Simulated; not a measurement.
Input

```yaml
crystal:
  lattice:
    - [-3.0902359875, 3.0646163453, 1.6730439667]
    - [3.0646163453, -3.0902359875, 1.6730439667]
    - [3.1359093057, 3.1359093057, -1.7199663883]
  atoms:
    - { symbol: Pb, position: [0.9988872412, 0.0011127588, 0.0] }
    - { symbol: Pb, position: [0.7511127588, 0.2488872412, 0.5] }
hamiltonian:
  xc: r2scan
  pseudopotentials:
    kind: paw
    paw:
      Pb: "pseudopotentials/Pb.paw"
basis:
  ecutwfc: 500
  fft_grid_basis: typed
kpoints:
  mp_grid: { grid: [12, 12, 8], shift: [0, 0, 0] }
magnetization:
  spin_polarized: false
scf:
  occupations: { method: fermi_dirac, width: 0.1 }
  lower_state_search: "off"
output:
  stress: true
  write_density: true
  write_potential: true
  elf: true
  volumetric_format: npy
```

Terminal output

```
Engine: dft, x86_64-unknown-linux-gnu
Pseudopotentials: kind: paw
Pseudopotential: Pb, paw, valence charge 14, recommended cutoff 500 eV (meta_gga) 
Functional definition: r2SCAN
  parameter k0 = 0.174
  parameter k1 = 0.065
  parameter a1 = 4.9479
  exchange = r2scan_x(k0 = k0, k1 = k1, a1 = a1)
  correlation = r2scan_c
Crystal: 2 atoms, lattice volume = 64.312 Å³
Basis set: ecut = 500 eV, 1615 PW (Γ), exchange–correlation on 144×144×144 points (64 copies of the dense FFT grid, shifted against one another)
Bands: 18, of which v1, the nominal top of the filled ones, is band 14 counted from 1 (13 counted from 0)
Symmetry: 4 space group operations
Space group: C2/c (ITA 15), of the structure as read, at distance tolerance 4.0e-5 Å
k-points: 320 of 1152
Non-local potential: Pb, projectors of the file, l = 0: 2, l = 1: 2, l = 2: 2, l = 3: 2
PAW form: soft (Blöchl's): semilocal exchange-correlation on the pseudo side does not see the compensation charge
PAW frozen core: Pb, regenerated for the run's functional (the file was generated under x = pbe(κ = 0.804, μ = 0.2195149727645171), c = pbe(β = 0.06672455060314922))
PAW one-centre angular grid: Pb, 590 points (default); XC on 160 Gauss nodes
Initial density: superposition of atomic densities (neutral atoms: chi_scale 0, normalization atom), corrected by the library's trained network
Initial wavefunctions: pseudopotential atomic-orbital guess
Functional: x = r2scan, c = r2scan; τ floored in thin density (d = 2e-4 eV/Å³)
SCF iter   1: F=-23841.545870 eV  HF=-23841.549242 eV  |F-HF|=3.37e-3  |Δ(HF+E_count)|=         —  Δρ=7.39e-3  dr2=2.28e-2  dr2_τ=2.94e-3  ethr=1.77e-3  ⟨swp⟩=5.9  Hψ=31406  notcnv=0
SCF iter   2: F=-23841.551734 eV  HF=-23841.553661 eV  |F-HF|=1.93e-3  |Δ(HF+E_count)|=   4.42e-3  Δρ=3.65e-3  dr2=6.32e-3  dr2_τ=1.30e-4  ethr=8.15e-5  ⟨swp⟩=3.0  Hψ=14674  notcnv=0
SCF iter   3: F=-23841.553396 eV  HF=-23841.553208 eV  |F-HF|=1.88e-4  |Δ(HF+E_count)|=   4.54e-4  Δρ=7.38e-4  dr2=5.37e-4  dr2_τ=6.81e-6  ethr=2.26e-5  ⟨swp⟩=2.1  Hψ=11096  notcnv=0
SCF iter   4: F=-23841.553480 eV  HF=-23841.553459 eV  |F-HF|=2.06e-5  |Δ(HF+E_count)|=   2.51e-4  Δρ=3.38e-4  dr2=7.35e-5  dr2_τ=9.06e-7  ethr=1.92e-6  ⟨swp⟩=2.0  Hψ=11530  notcnv=0
SCF iter   5: F=-23841.553487 eV  HF=-23841.553486 eV  |F-HF|=7.83e-7  |Δ(HF+E_count)|=   2.73e-5  Δρ=8.49e-5  dr2=3.49e-6  dr2_τ=2.27e-7  ethr=2.63e-7  ⟨swp⟩=3.0  Hψ=10409  notcnv=0
SCF iter   6: F=-23841.553488 eV  HF=-23841.553488 eV  |F-HF|=2.82e-8  |Δ(HF+E_count)|=   1.75e-6  Δρ=8.88e-6  dr2=6.15e-8  dr2_τ=1.32e-9  ethr=3.57e-10  ⟨swp⟩=8.4  Hψ=44791  notcnv=0
SCF 1 converged in 6 iterations: F = -23841.553488 eV  dr2 = 6.15e-8
SCF converged after 6 iterations
Free energy (F): -23841.553488 eV
Harris-Foulkes:  -23841.553488 eV  (|F-HF|=2.82e-8)
Internal energy: -23841.512845 eV  (E = F + TS)
E sigma→0 (E₀):  -23841.533167 eV
Entropy (-TS):   -0.040643 eV (-20.322 meV/atom)
Fermi energy:    9.804019 eV
--- Per-component energies (eV) ---
  E_band       = -115.761490
  E_kinetic    = 577.779271
  E_local      = -2164.801009  (includes V_loc(G=0)·N_el)
  E_nonlocal   = 701.041746
  E_hartree    = 864.597003
  E_xc         = -414.908468
  E_vxc        = -288.636627  (∫ρ·V_xc dr)
  E_paw        = -20870.359269  (= ΣΔE_a)
  E_vpaw       = -691.764319  (= ΣTr[D̂ρ^β])
  E_aug_tail   = 0.000039  (compensation charges beyond the density's cutoff)
  E_vtau       = 21.431929  (kinetic-family band-sum trace: ∫τ·v_τ [+ j·A + Jᵃ·Aᵃ] dr)
  E_ewald      = -2536.793163
  E_core_change = 1.931005  (= ΣΔE_core)
  E_smearing   = -0.040643  (= −TS)
  E_closure    = 0.000000  (closes the sum)
  Σ components = -23841.553488   (vs F -23841.553488, Δ=0.00e0)
--- Stress (GPa, compression-positive) ---
        0.125430      -0.142258       0.130182
       -0.142258       0.125430       0.130182
        0.130182       0.130182      -0.102509
  P = ⅓ Tr σ = 0.0495 GPa (0.495 kbar)
--- Band table (eV; the first three rows and the last of 320) ---
  k-point 0: bands = ["-8.0467", "-7.9212", "-7.8677", "-7.8569", "-7.5945", "-7.5940", "-7.5813", "-7.5798", "-7.4603", "-7.2948", "-2.0810", "3.7139", "8.0012", "8.1921", "13.9545", "15.6955", "15.7570", "16.5726"]
  k-point 1: bands = ["-8.0275", "-7.9243", "-7.8663", "-7.8509", "-7.6046", "-7.5874", "-7.5766", "-7.5715", "-7.4722", "-7.3150", "-1.9540", "3.2127", "8.3630", "8.3784", "14.4327", "14.9036", "14.9458", "16.4273"]
  k-point 2: bands = ["-7.9726", "-7.9304", "-7.8877", "-7.8040", "-7.6387", "-7.5710", "-7.5701", "-7.5498", "-7.5036", "-7.3666", "-1.5738", "2.1371", "8.8664", "9.1520", "13.4921", "13.5391", "15.8098", "16.1282"]
  k-point 319: bands = ["-7.9400", "-7.9400", "-7.6835", "-7.6835", "-7.6295", "-7.6295", "-7.5892", "-7.5892", "-7.5730", "-7.5730", "0.8211", "0.8211", "5.6292", "5.6292", "15.1128", "15.1128", "18.5881", "18.5881"]
```

Launched by

```sh
dft run input.yaml --threads 1 --pin off --max-ram 3584MiB --backend cpu --events-out ev --progress --plain --runs-dir out
```

On 1 thread of Intel(R) Xeon(R) Platinum 8259CL CPU @ 2.50GHz (Skylake/Cascade Lake) (shared host) this took about 85 s of wall time and 86 s of CPU time.
